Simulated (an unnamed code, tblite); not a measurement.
# ZnO with GFN2-xTB from a Python script

These are simulated results from tblite 0.8.0, not measurements. The cell was built from a prototype and was relaxed with r2SCAN in plane waves (unnamed code). It may be hypothetical. It is a single sheet, repeated along a and b, with vacuum along c. All runs are without spin polarisation.

The sheet's in-plane cell has a = 3.241 Å, b = 3.241 Å (γ = 120.0°), and its outermost atoms lie 0.00 Å apart along the normal. Around Zn lie 3 O at 1.87 Å; around O lie 3 Zn at 1.87 Å.

tblite solves periodic systems at the zone centre alone, so the script builds a cluster of 3×3×1 conventional cells (18 atoms), which folds in a coarse mesh of k points.

run.py reads:

```python
import json
from ase import Atoms
from ase.build import make_supercell
from ase.units import Bohr, GPa, Hartree
from tblite.interface import Calculator

atoms = Atoms(['Zn', 'O'],
              cell=[[3.240602, -0.0, 0.0], [-1.620301, 2.806444, 0.0], [0.0, 0.0, 24.6]],
              scaled_positions=[[0.333333, 0.666667, 0.333333], [0.666667, 0.333333, 0.333333]],
              pbc=True)
cluster = make_supercell(atoms, [[3, 0, 0], [0, 3, 0], [0, 0, 1]])
calc = Calculator('GFN2-xTB', cluster.numbers, cluster.positions / Bohr, lattice=cluster.cell[:] / Bohr, periodic=cluster.pbc)
calc.set('temperature', 0.02 / Hartree)
calc.set('max-iter', 150)
res = calc.singlepoint()
levels = res.get('orbital-energies') * Hartree
nv = round(res.get('orbital-occupations').sum() / 2)
cells = len(cluster) // len(atoms)
out = {'energy_per_cell': res.get('energy') * Hartree / cells, 'homo': levels[nv - 1], 'lumo': levels[nv],
       'stress': (-res.get('virial') * Hartree / cluster.get_volume() / GPa).tolist(), 'charges': res.get('charges')[:len(atoms)].tolist(), 'electrons': 2 * nv / cells}
json.dump(out, open('results.json', 'w'))
for key, value in out.items():
    print(key, value)
```

Command: `python run.py`.

What it printed:

```
------------------------------------------------------------
  cycle        total energy    energy error   density error
------------------------------------------------------------
      1     -36.62559835413  -3.6650315E+01   5.2582241E-01
      2     -42.06267097641  -5.4370726E+00   4.1340471E-01
      3     -42.08296062928  -2.0289653E-02   3.0660058E-01
      4     -42.09270739043  -9.7467611E-03   1.4300689E-02
      5     -42.09249195587   2.1543455E-04   1.0814869E-02
      6     -42.09047619172   2.0157642E-03   2.1692452E-02
      7     -42.09324642202  -2.7702303E-03   2.3364809E-03
      8     -42.09326577583  -1.9353818E-05   1.1500111E-03
      9     -42.09327199078  -6.2149462E-06   1.6021988E-04
     10     -42.09327210828  -1.1750300E-07   2.4338264E-05
     11     -42.09327211012  -1.8383446E-09   1.3841543E-05
------------------------------------------------------------

energy_per_cell -127.26847515747295
homo -13.548653403234773
lumo -12.099813121157911
stress [[-0.64175738991561, 8.606428718580075e-06, 8.101090773510902e-16], [8.606428718578708e-06, -0.6417489420533595, -6.445817144199227e-16], [8.101090773510902e-16, -6.445817144199227e-16, -2.2782185198373127e-05]]
charges [0.45961500830522883, -0.4596150286607905]
electrons 8.0
```

The cycle table is in hartree for the whole cluster, and the lines after it are in eV (the energy for one cell). The printed stress is in GPa and positive in compression, and the pressure is its mean diagonal, here averaged over the vacuum too.

GFN2-xTB gives a gap of 1.45 eV. On the same cell, plane-wave PBE (unnamed code, 12×12×1 k points and the special points) gives a gap of 1.66 eV and r2SCAN a gap of 2.06 eV; on shared hosts these took about 8.1 and 20 core-seconds on the 2-atom cell. Semilocal gaps usually lie below measured ones. xTB was fitted to molecules, so gaps, charges and pressures of solids can be far off, and the gap also depends on the size of the cluster.

xTB was fitted mostly to molecules, and a small cluster samples few k points, so gaps, pressures and kinks along a curve can be far from a solid's.
